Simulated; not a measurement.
A free-standing chair-type functionalised monolayer of CSnHCl at its r2SCAN geometry, run at 3 levels of theory. The calculation is non-magnetic, and the structure need not be a phase that has been made.

The PBE+SOC input:
```yaml
crystal:
  lattice:
    - [3.6172019232, 0.0, 0.0]
    - [-1.8086009616, 3.1325887562, 0.0]
    - [0.0, 0.0, 31.878933336]
  atoms:
    - { symbol: C, position: [0.3333333333, 0.6666666667, 0.3231634394] }
    - { symbol: Sn, position: [0.6666666667, 0.3333333333, 0.3032700917] }
    - { symbol: H, position: [0.3333333333, 0.6666666667, 0.3576291164] }
    - { symbol: Cl, position: [0.6666666667, 0.3333333333, 0.2310501541] }
  periodic: [true, true, false]
kpoints:
  mp_grid: { grid: [12, 12, 1] }
  band_path:
    path: [[0.0, 0.0, 0.0], [0.5, 0.0, 0.0], [0.3333333333, 0.3333333333, 0.0]]
    npoints: 1
hamiltonian:
  xc: pbe
scf:
  occupations: { method: fixed }
  n_extra_bands: 10
magnetization:
  noncollinear: true
  spin_orbit: true
output:
  forces: true
  stress: true
  eigenvalues: true
  write_density: true
  write_potential: true
  elf: true
  volumetric_format: npy
```

Main results, then, where recorded, the levels near the gap in eV from the Fermi energy (columns number the bands from 0), one row a point of the path (Γ, M, K):
```
Crystal: 4 atoms, lattice volume = 361.227 Å³
Symmetry: 6 space group operations + 6 with time reversal
Magnetic group: BNS 156.50 (UNI 1280)
```
```
Basis set: ecut = 420 eV, 6947 PW (Γ)
k-points: 19 of 144 (time reversal used)
SCF converged after 10 iterations
Free energy (F): -7372.782493 eV
Fermi energy:    -5.552688 eV
--- Forces (eV/Å), atoms counted from 1 ---
  atom   1  C       0.00000      0.00000    -0.02119
  atom   2  Sn      0.00000      0.00000      0.11537
  atom   3  H       0.00000      0.00000      0.19199
  atom   4  Cl      0.00000      0.00000    -0.28612
--- 2D stress c σ (N/m, compression-positive) ---
        1.110802       0.000000       0.000000
        0.000000       1.110802       0.000000
        0.000000       0.000000       0.000000
  P = ½ c Tr σ = 1.1108 N/m
```
```tsv
band_20	band_21	band_22	band_23	band_24	band_25	band_26	band_27	band_28	band_29	band_30	band_31
-0.645	-0.645	-0.066	-0.066	0.000	0.000	1.743	1.743	3.506	3.506	4.346	4.346
-2.191	-2.191	-2.026	-2.026	-0.635	-0.635	3.281	3.281	4.196	4.196	6.443	6.443
-2.693	-2.690	-1.710	-1.691	-1.643	-1.619	4.682	4.685	5.602	5.679	6.263	6.273
```

PBE+SOC gives a direct gap of 1.74 eV at Γ.

r2SCANh. Against the first input these blocks differ (the band path and keys that only write files left aside):
```yaml
kpoints:
  mp_grid: { grid: [6, 6, 1] }
hamiltonian:
  xc: r2scanh
scf:
  occupations: { method: fixed }
  n_extra_bands: 5
```
(magnetization left out)

```
Basis set: ecut = 500 eV, 9285 PW (Γ)
k-points: 7 of 36 (time reversal used)
Exchange kernel: α = 0.1000, full range, Wigner–Seitz truncation, v(0) = 18612.7697 eV·Å³, q-mesh 6×6×1
hybrid outer 1: dexx = +3.421e-4 eV, tail = 4.93e-7 eV
hybrid outer 2: dexx = +3.199e-9 eV, tail = 9.70e-10 eV, Δε = 6.93e-4 eV, ΔF = 5.51e-4 eV/Å
hybrid SCF converged: 2 outer / 9 inner (+5 warm-up)
Free energy (F): -7390.014620 eV
Fermi energy:    -6.184758 eV
--- Forces (eV/Å), atoms counted from 1 ---
  atom   1  C       0.00000      0.00000      0.00172
  atom   2  Sn      0.00000      0.00000    -0.03523
  atom   3  H       0.00000      0.00000    -0.06836
  atom   4  Cl      0.00000      0.00000      0.10187
--- 2D stress c σ (N/m, compression-positive) ---
       -0.423184       0.000000       0.000000
        0.000000      -0.423184       0.000000
        0.000000       0.000000       0.000000
  P = ½ c Tr σ = -0.4232 N/m
```
```tsv
band_10	band_11	band_12	band_13	band_14	band_15
-0.813	0.000	0.000	2.699	4.459	5.072
-2.449	-2.125	-0.778	4.276	5.317	7.711
-2.849	-1.908	-1.873	5.921	6.719	7.555
```

r2SCANh gives a direct gap of 2.70 eV at Γ. The mean stress, -0.4 N/m, is small, and the program warns that its thresholds are loose for a hybrid's stress.

PBE0. Against the first input these blocks differ (the band path and keys that only write files left aside):
```yaml
kpoints:
  mp_grid: { grid: [6, 6, 1] }
hamiltonian:
  xc: pbe0
scf:
  occupations: { method: fixed }
  n_extra_bands: 5
```
(magnetization left out)

```
Basis set: ecut = 420 eV, 6947 PW (Γ)
k-points: 7 of 36 (time reversal used)
Exchange kernel: α = 0.2500, full range, Wigner–Seitz truncation, v(0) = 18612.7697 eV·Å³, q-mesh 6×6×1
hybrid outer 1: dexx = +1.055e-2 eV, tail = 4.02e-5 eV
hybrid outer 2: dexx = +5.776e-7 eV, tail = 1.51e-8 eV, Δε = 5.06e-3 eV, ΔF = 1.92e-2 eV/Å
hybrid outer 3: dexx = +3.605e-10 eV, tail = 8.72e-10 eV, Δε = 4.45e-5 eV, ΔF = 1.83e-4 eV/Å
hybrid SCF converged: 3 outer / 13 inner (+4 warm-up)
Free energy (F): -7375.065008 eV
Fermi energy:    -6.591744 eV
--- Forces (eV/Å), atoms counted from 1 ---
  atom   1  C       0.00000      0.00000    -0.02797
  atom   2  Sn      0.00000      0.00000    -0.02947
  atom   3  H       0.00000      0.00000    -0.03851
  atom   4  Cl      0.00000      0.00000      0.09590
--- 2D stress c σ (N/m, compression-positive) ---
       -0.377604       0.000000       0.000000
        0.000000      -0.377604       0.000000
        0.000000       0.000000       0.000000
  P = ½ c Tr σ = -0.3776 N/m
```
```tsv
band_10	band_11	band_12	band_13	band_14	band_15
-0.897	0.000	0.000	3.401	4.809	5.445
-2.584	-2.183	-0.860	5.011	6.023	8.063
-2.878	-2.037	-1.998	6.672	7.410	8.292
```

With PBE0 the gap is 3.40 eV and direct, at Γ. The mean stress, -0.4 N/m, is small, and the program warns that its thresholds are loose for a hybrid's stress.

Small level splittings and stresses of the hybrids carry the error of their coarser meshes.

Totals of different functionals, or with and without spin-orbit coupling, can't be compared.

Only the levels marked +SOC include spin-orbit coupling.

The meshes of the hybrids are coarse, so their gaps aren't converged to the digits shown.

For some runs the program warns that the potential is rough where the density is thin, which bears on empty states near the vacuum.

Timing: 6 timed runs behind this (inputs of 4 atoms) took 8.2 s to 2.4 min of wall time each (median 40 s), on 4 threads of Arm Neoverse V2. Among them: PBE band structure, 8.2 s; PBE relaxation, 24 s; r2SCAN relaxation, 42 s; PBE0 single point, 2.4 min; r2SCANh single point, 2.4 min. Launch command: `dft run input.yaml --threads 4 --pin off --max-ram 5529MiB --backend cpu --events-out ev --progress --plain --runs-dir out`. Each time covers all that its run computed. The hosts were shared, so the times are rough. The program was a development build.
